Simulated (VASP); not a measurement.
# CdSe: surface energy

CdSe, slab, 12 atoms in the cell. PBE; PAW potentials Cd, Se (PBE set).

Crystal: CdSe, P6_3mc; Vacuum (Å): 12; k-point spacing in the plane (1/Å): 0.35; Face: (1 0 0); Atomic planes: 6; Free planes on each face: all; Starting cell: bulk cell relaxed first with the same functional.

## Input

INCAR.step1:
```
SYSTEM = CdSe
ALGO = Normal
EDIFF = 1E-6
ENCUT = 360
GGA = PE
ISMEAR = 0
KPAR = 8
LASPH = .True.
LCHARG = .False.
LREAL = .False.
LWAVE = .False.
NELM = 120
PREC = Accurate
SIGMA = 0.05
```

INCAR.step2, as INCAR.step1 but for:
```
- KPAR = 8
```

INCAR.step3, as INCAR.step2 but for:
```
+ DIPOL = 0.5 0.5 0.5
+ EDIFFG = -0.005
+ IBRION = 2
+ IDIPOL = 3
+ ISIF = 2
+ LDIPOL = .True.
+ LVACPOTAV = .True.
+ LVHAR = .True.
+ NSW = 80
```

KPOINTS.step1:
```
Automatic mesh
0
Gamma
  5 3 14
  0 0 0
```

KPOINTS.step2:
```
Automatic mesh
0
Gamma
  5 3 1
  0 0 0
```

POSCAR.step1:
```
CdSe
1.0
    4.3808615432      0.0000000000      0.0000000000
    0.0000000000      7.1520871000      0.0000000000
    2.1904307716      0.0000000000      3.7939373869
Cd Se
2 2
Direct
    0.6666666700      0.5000000000      0.6666666700
    0.3333333300      0.0000000000      0.3333333300
    0.6666666700      0.8756693953      0.6666666700
    0.3333333300      0.3756693953      0.3333333300
```

POSCAR.step2:
```
CdSe
1.0
    4.3808615432      0.0000000000      0.0000000000
    0.0000000000      7.1520871000      0.0000000000
    0.0000000000      0.0000000000     20.8525205962
Cd Se
6 6
Direct
    0.0000000050      0.5000000000      0.3483821435
    0.4999999950      0.0000000000      0.2877349993
    0.5000000050      0.5000000000      0.5303235720
    0.9999999950      0.0000000000      0.4696764280
    0.0000000050      0.5000000000      0.7122650007
    0.4999999950      0.0000000000      0.6516178565
    0.0000000050      0.8756693953      0.3483821435
    0.4999999950      0.3756693953      0.2877349993
    0.5000000050      0.8756693953      0.5303235720
    0.9999999950      0.3756693953      0.4696764280
    0.0000000050      0.8756693953      0.7122650007
    0.4999999950      0.3756693953      0.6516178565
```

Commands (each step's output is kept before the next begins):
```
cat potpaw_PBE.64/Cd/POTCAR potpaw_PBE.64/Se/POTCAR > POTCAR
cp INCAR.step1 INCAR
cp KPOINTS.step1 KPOINTS
cp POSCAR.step1 POSCAR
mpirun -np 8 vasp_std > vasp.out
rm WAVECAR CHG
cp INCAR.step2 INCAR
cp KPOINTS.step2 KPOINTS
cp POSCAR.step2 POSCAR
mpirun -np 8 vasp_std > vasp.out
rm WAVECAR CHG
cp INCAR.step3 INCAR
mpirun -np 8 vasp_std > vasp.out
```

## Result

- Surface energy (J/m²): 0.24
- Surface energy, atoms not relaxed (J/m²): 0.48

Ionisation potential: 5.69 eV on both faces.

Electron affinity: 4.56 eV on both faces.

Spacings from the top against the bulk: -18.9 %, +2.6 %, +0.1 %.

Limits: The face is cut as in the bulk; no reconstruction is tried; band edges are those on the mesh, and even and odd meshes hold different points.

VASP 6.6.1 took 1040 s on 8 cores (Intel Xeon Platinum 8259CL @ 2.50GHz (Skylake/Cascade Lake)), a shared host.
